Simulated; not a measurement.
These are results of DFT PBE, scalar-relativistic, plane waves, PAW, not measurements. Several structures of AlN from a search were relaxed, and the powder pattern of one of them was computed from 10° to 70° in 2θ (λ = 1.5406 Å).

Cu Kα1 powder pattern (kinematic, no thermal factors).
```
2θ (°)  relative intensity
 35.28                 100
 40.96                  11
 59.31                  50
```

Task: Which structure gives it?
A. Space group P4_3 (No. 78), tetragonal, a = 5.621 Å, c = 2.991 Å. Al is surrounded by 4 N at 1.88–1.99 Å; around N lie 4 Al at 1.88–1.99 Å.
B. Space group Fm-3m (No. 225), cubic, a = 4.071 Å. Around Al lie 6 N at 2.04 Å; N is surrounded by 6 Al at 2.04 Å.
C. Space group F-43m (No. 216), cubic, a = 4.403 Å. Around Al lie 4 N at 1.91 Å; around N lie 4 Al at 1.91 Å.

Result: C. Its strongest line, at 2θ = 35.28°, has d = λ/(2 sin θ) = 2.542 Å and is the (1 1 1) reflection of the conventional F-43m cell with a = 4.403 Å. The others have their strongest lines at 22.3° (P4_3); 44.5° (Fm-3m). In energy it is the lowest of those shown.

These are computed cells and needn't be stable.

Time and hardware: 3 of the runs behind this (PBE cell relaxation; inputs of 2 to 8 atoms) needed 2.7 to 43 s of wall time each, on one thread of Arm Neoverse V1. The hosts were shared with other jobs. The program was a development build.
